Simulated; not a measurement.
All numbers below come from DFT PBE, scalar-relativistic, plane waves, PAW. All cells share a 420 eV cutoff and Γ-centred k meshes spaced at most about 0.3 Å⁻¹ (about 0.25 or finer for metals, 2π included). No spin polarisation.

All energies are static (0 K, no zero-point motion).

Two forms of In3SbO4 were relaxed alike.

A.

Space group P1 (No. 1). a = 5.253 Å, b = 5.622 Å, c = 5.726 Å, α = 105.41°, β = 94.14°, γ = 106.42°
| atom | site | symmetry | x | y | z |
| --- | --- | --- | --- | --- | --- |
| In | 1a | 1 | 0.2096 | 0.8740 | 0.2089 |
| In | 1a | 1 | 0.3116 | 0.2663 | 0.8668 |
| In | 1a | 1 | 0.8647 | 0.3317 | 0.3677 |
| Sb | 1a | 1 | 0.6450 | 0.6921 | 0.6812 |
| O | 1a | 1 | 0.1499 | 0.4875 | 0.1561 |
| O | 1a | 1 | 0.0801 | 0.1058 | 0.4926 |
| O | 1a | 1 | 0.5300 | 0.0996 | 0.0883 |
| O | 1a | 1 | 0.9844 | 0.9185 | 0.9137 |

B.

Space group Pmm2 (No. 25). a = 3.243 Å, b = 5.920 Å, c = 7.472 Å, α = 90.00°, β = 90.00°, γ = 90.00°
| atom | site | symmetry | x | y | z |
| --- | --- | --- | --- | --- | --- |
| In | 1a | mm2 | 0.0000 | 0.0000 | 0.2725 |
| In | 1b | mm2 | 0.0000 | 0.5000 | 0.8240 |
| In | 1d | mm2 | 0.5000 | 0.5000 | 0.2190 |
| Sb | 1c | mm2 | 0.5000 | 0.0000 | 0.6510 |
| O | 2g | m.. | 0.0000 | 0.2841 | 0.1015 |
| O | 2h | m.. | 0.5000 | 0.2123 | 0.4152 |

Task: Which is lower in energy, and by how much?

Result: A is lower, by 106 meV/atom. A has space group P1 (No. 1), 19.3 Å³/atom and a gap of 0.34 eV on its mesh; B has space group Pmm2 (No. 25), 17.9 Å³/atom and no gap. Counting O atoms around In and Sb (those within 1.25 times the shortest such distance or 1.15 times the sum of covalent radii; a plus sign parts nearer from farther groups; a slash parts the counts of unlike sites), A has In 3/4, Sb 1 and B has In 2/2+4/6, Sb 2. In A, In on its first site is surrounded by 4 O at 2.04–2.10 Å; around Sb lie 1 O at 2.01 Å, 2 In at 2.89–3.03 Å and 1 O at 3.03 Å; O on its first site has 3 In at 2.04–2.17 Å; 5 more sites not described. In B, around In on its first site lie 2 O at 2.11 Å and 4 O at 2.31 Å; Sb has 2 O at 2.16 Å; O on its first site is surrounded by 1 In at 2.11 Å, 2 In at 2.24 Å, 1 In at 2.44 Å and 1 O at 2.56 Å; 3 more sites not described. Origin: A, invented, then shaken at random and relaxed again; B, invented.

No dispersion correction is applied, so the spacing and binding between layers, chains or molecules are poorly described (Pmm2), and this can change margins and order among such cells. Spin–orbit coupling, which can matter for Sb, is left out. Kohn–Sham gaps at this level usually fall short of measured ones. The missing spin–orbit coupling can work the other way here. Cells relaxed within their symmetry can be saddle points.
